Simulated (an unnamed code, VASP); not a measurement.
AlP: VASP beside the unnamed code

```
Al P
1.0
     0.00000    2.82125    2.82125
     2.82125    0.00000    2.82125
     2.82125    2.82125    0.00000
Al P
1 1
Direct
  0.50000 0.50000 0.50000
  0.00000 0.00000 0.00000
```

The cell was built by a generator and needn't be a form met in nature.

Alike in both runs: task relaxation of cell and atoms; functional LDA; k mesh 8 × 8 × 8; occupations fermi-dirac, width 0.05 eV; no spin polarisation.

```csv
,VASP,unnamed code
version,VASP 6.6.1,unnamed code
potentials or method,"VASP PAW LDA potentials, release 64 (Al, P)",unnamed-code PAW
plane-wave cutoff (eV),600,420
valence electrons in the cell,8,8
```

|  | VASP | unnamed code | unnamed code less VASP |
| --- | --- | --- | --- |
| gap on the k mesh at the Fermi level, each at its own relaxed structure (eV) | none | none | - |
| relaxed volume (Å³/atom) | 15.66 | 15.65 | -0.005 |
| relaxed cell length with the largest relative difference (Å) | 3.538 | 3.538 | -0.0004 |
| energy change over the relaxation (meV/atom) | -541 | -543 | -1.2 |

A gap of «none» marks a metal or a gap that the smearing closes.

Caveats: the volume moved by over 15 %; the plane-wave basis is chosen anew once the cell has moved, so the energies of steps on either side of that aren't comparable (unnamed code); the PAW data sets come from PBE, with cores solved anew for the run's functional, which leaves a small shift of forces and pressure (unnamed code).

Time and hardware:

- unnamed code: 2.7 s of wall time on 2 threads of an Arm Neoverse V2, started by `dft run input.yaml --threads 2 --pin off --max-ram 5632MiB --backend cpu --events-out ev --progress --plain --runs-dir out`.

Each time is that of a single run on a shared host, so it is rough. The unnamed code's time covers its whole relaxation, of 6 steps. The unnamed code was a development build. These times show the scale of the cost.
